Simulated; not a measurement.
## Notes on Zr$_{2}$InGe$_{2}$

```yaml
crystal:
  lattice:
    - [6.82841, -0.04178, -0.02372]
    - [-0.04178, 6.75721, -0.05113]
    - [-0.01370, -0.02954, 3.96811]
  atoms:
    - { symbol: Zr, position: [0.18056, 0.69139, 0.50698] }
    - { symbol: Zr, position: [0.32555, 0.18574, 0.48873] }
    - { symbol: Zr, position: [0.82739, 0.32459, 0.50053] }
    - { symbol: Ge, position: [0.68069, 0.81725, 0.51779] }
    - { symbol: In, position: [0.00203, 0.99425, 0.99796] }
    - { symbol: In, position: [0.49067, 0.50139, 0.00243] }
    - { symbol: Zr, position: [0.38375, 0.87479, 0.00244] }
    - { symbol: Ge, position: [0.11468, 0.38524, 0.99365] }
    - { symbol: Ge, position: [0.62881, 0.11916, 0.99589] }
    - { symbol: Ge, position: [0.88026, 0.61528, 0.99033] }
```

Single point with r2SCAN, no spin polarisation. Cutoff 500 eV, PAW datasets, 3×3×5 (shifted by 0, 0.5, 0.5 steps) k mesh, cold filling (width 0.0854 eV).

Electronic structure: It is a metal, with about 6.2 states/eV a cell as the mean within 0.25 eV of the Fermi level, mostly Zr d (66 %) and Ge p (17 %).
Formation energy: 0.12 eV an atom against the elements' usual phases (free molecules for gases, crystals otherwise, with no correction for O₂ or N₂), so at this geometry it isn't bound against them. Relaxing would lower it.
Stress: The pressure is 18.0 GPa (compression positive), so with the atoms held at these fractions the cell would first expand; the forces are large, so a full relaxation may end otherwise. The principal stresses 4.7, 19.8, 29.6 GPa differ, so its shape would change too.
Charges: Bader charges in e: Zr +0.46 to +1.29, In -0.28 to -0.22, Ge -1.18 to -0.25. In the mean Zr gives up most and Ge takes most.
Contacts: Ge–Ge at 2.25 Å: least valence density 0.58 e/Å³ and ELF 0.51 there. Zr–Ge at 2.34 Å: least valence density 0.60 e/Å³ and ELF 0.38 there. In–Zr at 2.64 Å: least valence density 0.37 e/Å³ and ELF 0.26 there. These are pseudo-fields; inside the PAW spheres they differ from the all-electron ones.
Forces: The largest is on Ge9: 3.22 eV/Å, components (1.62, 2.78, -0.17). It makes 165° with the line to a nearest neighbour, Zr7 at 2.34 Å, pointing away from it.

Origin: a cell with a point defect, so it need not be a known compound. Caveats: the k mesh is coarse if the cell is a metal; atoms or cell far from equilibrium.

Run time: the run behind this (10 atoms in its input) took 4 min on 2 threads (processor not recorded). The program was a development build.
